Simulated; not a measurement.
Theory: DFT PBE, scalar-relativistic, plane waves, PAW. Settings: cutoff 420 eV, Γ-centred meshes spaced at most about 0.3 Å⁻¹, and about 0.25 Å⁻¹ or finer for metals (2π included), Gaussian smearing. Collinear spin in cells that started with moments and kept them past the coarse steps, no spin elsewhere.

All energies are static (0 K, no zero-point motion).

Compare these two cells of Al3VN4, each relaxed at this level.

A. (no spin) Space group P-6m2 (No. 187), hexagonal, a = 2.816 Å, c = 10.348 Å. Al on a site of symmetry 3m is surrounded by 6 N at 2.07 Å, 1 Al at 2.58 Å and 1 V at 2.59 Å; Al on a site of symmetry -6m2 has 6 N at 2.08 Å; V has 6 N at 2.09 Å and 2 Al at 2.59 Å; around N on its first site lie 3 Al at 2.07 Å and 3 V at 2.09 Å; N on its second site is surrounded by 6 Al at 2.07–2.08 Å.

B. (site moments V 0.7 μB) Space group P4/mmm (No. 123), tetragonal, a = 2.866 Å, c = 8.378 Å. Around Al on a site of symmetry 4mm lie 6 N at 2.03–2.13 Å, 8 Al at 2.87–2.89 Å and 4 V at 2.94 Å; around Al on a site of symmetry 4/mmm lie 6 N at 2.03–2.04 Å; around V lie 4 N at 2.03 Å, 2 N at 2.15 Å, 4 V at 2.87 Å and 8 Al at 2.94 Å; around N on a site of symmetry 4/mmm lie 6 Al at 2.03–2.06 Å; N on a site of symmetry 4mm is surrounded by 5 Al at 2.03–2.04 Å and 1 V at 2.15 Å; 1 more site not described.

Question: Which would you expect to be lower, and how large is the difference?

Answer: B is lower, by 0.36 eV/atom. A has Al and V ordered on tungsten carbide sites, space group P-6m2 (No. 187), 8.9 Å³/atom and a gap of 0.12 eV on its mesh; B has Al and V ordered on rock salt sites, space group P4/mmm (No. 123), 8.6 Å³/atom and no gap. Their magnetic states differ too, which can make part of the margin. The denser one is the lower, and pressure would at first widen the difference. Both come from invented guesses.

Kohn–Sham gaps at this level usually fall short of measured ones. Another magnetic order may lie lower. Trial moments died out on the coarse mesh in P-6m2; another magnetic start might hold. Cells relaxed within their symmetry can be saddle points.

Wall-clock times with 8 atoms in the input, where recorded: PBE single point, 17 s; PBE cell relaxation (2 runs), 39 s to 3.8 min each. They ran on one thread of Intel Xeon Platinum 8259CL (Skylake/Cascade Lake). Launch command: `dft run input.yaml --threads 1 --pin off --max-ram 2560MiB --backend cpu --events-out ev --progress --plain --runs-dir out`. The times give a sense of scale, and aren't a controlled comparison. The hosts were shared with other jobs. The program was a development build.
